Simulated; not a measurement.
Level of theory: DFT PBE, scalar-relativistic, plane waves, PAW. Settings: cutoff 420 eV, Γ-centred meshes spaced at most about 0.3 Å⁻¹ (2π included), Gaussian smearing. No spin polarisation.

All energies are static (0 K, no zero-point motion).

Compare these two cells of SiGe₂C₃, each relaxed at this level.

1.

```yaml
crystal:
  lattice:
    - [3.20402, 0.00000, 0.00000]
    - [-1.60201, 2.77476, 0.00000]
    - [0.00000, 0.00000, 7.85259]
  atoms:
    - { symbol: Si, position: [0.33333, 0.66667, 0.66528] }
    - { symbol: Ge, position: [0.00000, 0.00000, 0.99718] }
    - { symbol: Ge, position: [0.66667, 0.33333, 0.33733] }
    - { symbol: C, position: [0.00000, 0.00000, 0.74117] }
    - { symbol: C, position: [0.33333, 0.66667, 0.42504] }
    - { symbol: C, position: [0.66667, 0.33333, 0.08400] }
```

2.

```yaml
crystal:
  lattice:
    - [3.19566, 0.00000, 0.00000]
    - [-1.59783, 2.76752, 0.00000]
    - [0.00000, 0.00000, 15.77692]
  atoms:
    - { symbol: Si, position: [0.00000, 0.00000, 0.17044] }
    - { symbol: Si, position: [0.00000, 0.00000, 0.50054] }
    - { symbol: Ge, position: [0.66667, 0.33333, 0.00479] }
    - { symbol: Ge, position: [0.66667, 0.33333, 0.33495] }
    - { symbol: Ge, position: [0.66667, 0.33333, 0.66485] }
    - { symbol: Ge, position: [0.00000, 0.00000, 0.83469] }
    - { symbol: C, position: [0.66667, 0.33333, 0.13250] }
    - { symbol: C, position: [0.66667, 0.33333, 0.46259] }
    - { symbol: C, position: [0.66667, 0.33333, 0.79150] }
    - { symbol: C, position: [0.00000, 0.00000, 0.29082] }
    - { symbol: C, position: [0.00000, 0.00000, 0.62091] }
    - { symbol: C, position: [0.00000, 0.00000, 0.96141] }
```

Question: Which would you expect to be lower, and how large is the difference?

Answer: Cell 1 is lower, by 4 meV/atom. Cell 1 has Si and Ge ordered on zinc blende sites, space group P3m1 (No. 156), 11.6 Å³/atom and a gap of 1.47 eV on its mesh; cell 2 has Si and Ge ordered on wurtzite sites, space group P3m1 (No. 156), 11.6 Å³/atom and a gap of 2.21 eV. Counting C atoms around Ge and Si (those within 1.25 times the shortest such distance or 1.15 times the sum of covalent radii), cell 1 and cell 2 both have Si 4, Ge 4. Even the lower one lies +0.24 eV/atom against the reference forms of the elements (uncorrected), so neither is stable at this level. Both come from invented guesses. Shaken at random and relaxed again, cell 1 came back.

Kohn–Sham gaps at this level usually fall short of measured ones. Cells without such a test can be saddle points.
